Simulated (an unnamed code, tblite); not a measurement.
## A script for BaBrF (GFN1-xTB)

These are simulated results from tblite 0.8.0, not measurements. The cell was built from a prototype and was relaxed with r2SCAN in plane waves (unnamed code). It may be hypothetical. It is a single sheet, repeated along a and b, with vacuum along c. All runs are without spin polarisation.

The sheet's in-plane cell has a = 4.224 Å, b = 4.224 Å (γ = 120.0°), and its outermost atoms lie 3.13 Å apart along the normal. Ba has 3 F at 2.67 Å and 3 Br at 3.18 Å; F has 3 Ba at 2.67 Å and 1 Br at 3.13 Å; Br has 1 F at 3.13 Å and 3 Ba at 3.18 Å.

tblite solves periodic systems at the zone centre alone, so the script builds a cluster of 3×3×1 conventional cells (27 atoms), which folds in a coarse mesh of k points.

run.py reads:

```python
import json
from ase import Atoms
from ase.build import make_supercell
from ase.units import Bohr, GPa, Hartree
from tblite.interface import Calculator

atoms = Atoms(['Ba', 'F', 'Br'],
              cell=[[4.224465, -0.0, 0.0], [-2.112233, 3.658494, 0.0], [0.0, 0.0, 31.23751]],
              scaled_positions=[[0.333333, 0.666667, 0.298418], [0.666667, 0.333333, 0.333075], [0.666667, 0.333333, 0.232853]],
              pbc=True)
cluster = make_supercell(atoms, [[3, 0, 0], [0, 3, 0], [0, 0, 1]])
calc = Calculator('GFN1-xTB', cluster.numbers, cluster.positions / Bohr, lattice=cluster.cell[:] / Bohr, periodic=cluster.pbc)
calc.set('temperature', 0.02 / Hartree)
calc.set('max-iter', 150)
res = calc.singlepoint()
levels = res.get('orbital-energies') * Hartree
nv = round(res.get('orbital-occupations').sum() / 2)
cells = len(cluster) // len(atoms)
out = {'energy_per_cell': res.get('energy') * Hartree / cells, 'homo': levels[nv - 1], 'lumo': levels[nv],
       'stress': (-res.get('virial') * Hartree / cluster.get_volume() / GPa).tolist(), 'charges': res.get('charges')[:len(atoms)].tolist(), 'electrons': 2 * nv / cells}
json.dump(out, open('results.json', 'w'))
for key, value in out.items():
    print(key, value)
```

Command: `python run.py`.

The log:

```
------------------------------------------------------------
  cycle        total energy    energy error   density error
------------------------------------------------------------
      1     -85.25067240257  -8.5233592E+01   8.1895942E-01
      2      127.2894358362   2.1254011E+02   9.5317866E-01
      3     -31.60390247393  -1.5889334E+02   4.4808322E-01
      4     -73.79173250654  -4.2187830E+01   4.3266969E-01
      5     -64.12983695222   9.6618956E+00   3.0623277E-01
      6     -56.31571929872   7.8141177E+00   3.7969968E-01
      7     -82.94960574670  -2.6633886E+01   2.9435570E-01
      8     -73.58485596385   9.3647498E+00   2.5330743E-01
      9     -60.80603974405   1.2778816E+01   4.3588881E-01
     10     -87.62946590234  -2.6823426E+01   2.2047591E-01
     11     -84.01209083036   3.6173751E+00   1.3192561E-01
     12     -82.95696382995   1.0551270E+00   1.3532654E-01
     13     -83.20519172991  -2.4822790E-01   1.2957205E-01
     14     -84.65826356899  -1.4530718E+00   1.0571148E-01
     15     -87.73572107985  -3.0774575E+00   5.6701709E-02
     16     -87.45497857257   2.8074251E-01   5.8756738E-02
     17     -87.89986912416  -4.4489055E-01   5.5832426E-02
     18     -87.91565730971  -1.5788186E-02   3.1547184E-02
     19     -87.92608214216  -1.0424832E-02   1.3382206E-02
     20     -87.93438094519  -8.2988030E-03   3.1292874E-03
     21     -87.92407080809   1.0310137E-02   7.7552489E-03
     22     -87.93297577086  -8.9049628E-03   3.1980087E-03
     23     -87.93062098880   2.3547821E-03   4.4985861E-03
     24     -87.93442882377  -3.8078350E-03   2.8568229E-03
     25     -87.93501940196  -5.9057818E-04   2.3733297E-03
     26     -87.93533957734  -3.2017538E-04   1.8663816E-03
     27     -87.93616589095  -8.2631362E-04   6.1830058E-04
     28     -87.93612045584   4.5435111E-05   6.1939938E-04
     29     -87.93617393409  -5.3478250E-05   5.5056839E-05
     30     -87.93617429217  -3.5807858E-07   3.0784799E-05
     31     -87.93617443525  -1.4307399E-07   1.5699811E-05
------------------------------------------------------------

energy_per_cell -265.87390978484143
homo 4.115252112271306
lumo 6.188054404585024
stress [[-0.7127515958557288, -0.00016795230339743467, 3.2025400714392e-05], [-0.00016795230339743323, -0.7129458450859556, -1.8433724751674847e-05], [3.2025400714392114e-05, -1.843372475169809e-05, -0.4247450709432172]]
charges [0.9340224833329073, -0.6379788613044661, -0.29733522869675516]
electrons 16.0
```

The cycle table is in hartree for the whole cluster, and the lines after it are in eV (the energy for one cell). The printed stress is in GPa and positive in compression, and the pressure is its mean diagonal, here averaged over the vacuum too.

GFN1-xTB gives a gap of 2.07 eV. On the same cell, plane-wave PBE (unnamed code, 12×12×1 k points and the special points) gives a gap of 3.90 eV and r2SCAN a gap of 4.38 eV; on shared hosts these took about 24 and 53 core-seconds on the 3-atom cell. Spin-orbit coupling, left out in all these runs, can cut or reorder the gap by tenths of an eV, up to about 1 eV with Pb or Bi. xTB was fitted to molecules, so gaps, charges and pressures of solids can be far off, and the gap also depends on the size of the cluster.

xTB was fitted mostly to molecules, and a small cluster samples few k points, so gaps, pressures and kinks along a curve can be far from a solid's.

The runs are scalar-relativistic, without spin-orbit coupling.
